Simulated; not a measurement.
The calculation used an electronic-structure code, DFT PBE, scalar-relativistic, plane waves, PAW. All cells share a 420 eV cutoff and Γ-centred k meshes spaced at most about 0.3 Å⁻¹ (about 0.25 or finer for metals, 2π included). Collinear spin in cells that started with moments and kept them past the coarse steps, no spin elsewhere.

These are static total energies at zero pressure. All come from trial cells, and lower structures may exist.

**Question.** Order these relaxed structures of TiRh₃ by energy, lowest first, with the energy over the lowest of them.
A.

```cif
data_structure
_symmetry_space_group_name_H-M 'P6/mmm'
_symmetry_Int_Tables_number 191
_cell_length_a 5.1470
_cell_length_b 5.1470
_cell_length_c 2.6380
_cell_angle_alpha 90.000
_cell_angle_beta 90.000
_cell_angle_gamma 120.000
_cell_volume 60.52
loop_
_atom_site_label
_atom_site_type_symbol
_atom_site_symmetry_multiplicity
_atom_site_Wyckoff_symbol
_atom_site_fract_x
_atom_site_fract_y
_atom_site_fract_z
_atom_site_occupancy
Ti1 Ti 1 a 0.00000 0.00000 0.00000 1
Rh1 Rh 3 g 0.50000 0.00000 0.50000 1
```

B.

```cif
data_structure
_symmetry_space_group_name_H-M 'Cmmm'
_symmetry_Int_Tables_number 65
_cell_length_a 5.4660
_cell_length_b 7.5007
_cell_length_c 2.7987
_cell_angle_alpha 90.000
_cell_angle_beta 90.000
_cell_angle_gamma 90.000
_cell_volume 114.75
loop_
_atom_site_label
_atom_site_type_symbol
_atom_site_symmetry_multiplicity
_atom_site_Wyckoff_symbol
_atom_site_fract_x
_atom_site_fract_y
_atom_site_fract_z
_atom_site_occupancy
Ti1 Ti 2 c 0.50000 0.00000 0.50000 1
Rh1 Rh 2 d 0.00000 0.00000 0.50000 1
Rh2 Rh 4 e 0.25000 0.25000 0.00000 1
```

**Answer.** B (0 meV/atom), A (395 meV/atom). Forms: B Ti and Rh ordered on fcc sites, Cmmm; A P6/mmm. Counting all near atoms (those within 1.25 times the shortest distance at each site): B has Ti 12, Rh 12; A has Ti 14, Rh 10.

Cells relaxed within their symmetry can be saddle points. The Cmmm cell of TiRh3 came from shaking the P6/mmm one. The part of the Crystallography Open Database at hand lists TiRh3 in space group No. 221, which no cell shown has. Some candidate types were left out of the draw beforehand, so a known form may be missing.

Run times: of two of the runs behind this (PBE cell relaxation; inputs of 4 atoms), the shorter took 2.1 min of wall time and the longer 4.5 min, on one thread of Intel Xeon Platinum 8488C (Sapphire Rapids). Launch command: `dft run input.yaml --threads 1 --pin off --max-ram 2560MiB --backend cpu --events-out ev --progress --plain --runs-dir out`. The hosts were shared, and the program was a development build.
